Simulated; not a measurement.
# Structures of CsBe₃: which is lowest?

Plane-wave DFT with scalar-relativistic PAW potentials, cutoff 420 eV, Γ-centred meshes chosen by cell and gap, Gaussian smearing with energies taken to zero width. Every cell was relaxed (cell and atoms) in a run of its own, within the symmetry of its start. Functional: PBE.

Relaxed structures (starts from databases or built by putting these elements on another compound's sites):
A. R-3c, 8 atoms in the computed cell, a = 7.077 Å, c = 13.045 Å; sites (symmetry × multiplicity) Cs -3. × 6, Be .2 × 18; start: built
B. Pm-3m, 4 atoms in the computed cell, a = 4.633 Å; sites (symmetry × multiplicity) Cs m-3m × 1, Be 4/mm.m × 3; start: built
C. Pm-3n, 8 atoms in the computed cell, a = 5.583 Å; sites (symmetry × multiplicity) Cs m-3. × 2, Be -4m.2 × 6; start: built

Task: Rank them by energy. Could pressure change the order?

Result:
| structure | group | E − E(lowest) (meV/atom) | V (Å³/atom) | gap on mesh (eV) |
| --- | --- | --- | --- | --- |
| A | R-3c | 0.0 | 23.58 | 0.00 |
| C | Pm-3n | 447 | 21.76 | 0.00 |
| B | Pm-3m | 537 | 24.85 | 0.00 |

A is lowest, 447 meV/atom under C. C is denser by 1.82 Å³/atom, so pressure favours it: ΔE/ΔV, with ΔE in eV and 1 eV/Å³ = 160.2 GPa, gives about 39 GPa for equal enthalpy if both cells were rigid; at such pressures compression changes ΔV much, so this is a scale only. Other structures may lie lower than all of these, and vibrations aren't counted.

Spin-orbit coupling is left out, which matters for the bands of heavy elements.

Time and hardware: 3 timed runs behind this (PBE cell relaxation; inputs of 4 to 8 atoms) took 31 to 74 s of wall time each, on one thread of Arm Neoverse N1. Launch command: `dft run input.yaml --threads 1 --pin off --max-ram 2560MiB --backend cpu --events-out ev --progress --plain --runs-dir out`. The hosts were shared, and the program was a development build.
